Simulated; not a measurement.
The calculation used DFT PBE, scalar-relativistic, plane waves, PAW. All cells share a 420 eV cutoff and Γ-centred k meshes spaced at most about 0.3 Å⁻¹ (about 0.25 or finer for metals, 2π included). No spin polarisation.

Temperature and zero-point effects are left out.

Two forms of In2SnTe3 were relaxed alike.

A. Space group P4mm (No. 99), tetragonal, a = 4.453 Å, c = 10.501 Å. Around In on its first site lie 1 Te at 3.25 Å, 4 Te at 3.52 Å and 4 Sn at 3.91 Å; In on its second site has 1 Sn at 3.05 Å, 4 Te at 3.27 Å and 4 Te at 3.80 Å; Sn is surrounded by 1 In at 3.05 Å, 4 Te at 3.28 Å and 4 In at 3.91 Å; Te on a site of symmetry 2mm has 4 Te at 3.15 Å, 2 In at 3.27 Å and 2 In at 3.52 Å; Te on a site of symmetry 4mm is surrounded by 1 In at 3.25 Å, 4 Sn at 3.28 Å and 4 In at 3.80 Å.

B. Space group P6/mmm (No. 191), hexagonal, a = 6.082 Å, c = 6.391 Å. In is surrounded by 3 Sn at 3.51 Å, 3 In at 3.51 Å and 6 Te at 3.65 Å; around Sn lie 6 In at 3.51 Å; around Te lie 4 Te at 3.04 Å and 4 In at 3.65 Å.

Question: Which would you expect to be lower, and how large is the difference?

Answer: A is lower, by 204 meV/atom. A has space group P4mm (No. 99), 34.7 Å³/atom and no gap on its mesh; B has space group P6/mmm (No. 191), 34.1 Å³/atom and no gap. Counting Te atoms around In and Sn (those within 1.25 times the shortest such distance or 1.15 times the sum of covalent radii; a plus sign parts nearer from farther groups; the shortest distance is added where it is long for a bond; a slash parts the counts of unlike sites), A has In 5/4+4, Sn 4 from 3.3 Å and B has In 6 from 3.6 Å, Sn 12 from 4.4 Å. Both come from invented guesses. The lowest form computed isn't among them: it has space group P-4m2 (No. 115), 33.3 Å³/atom and lies 131 meV/atom below the best shown.

Spin–orbit coupling, which can matter for Te, is left out. Cells relaxed within their symmetry can be saddle points. Some candidate types were left out of the draw beforehand, so a known form may be missing.
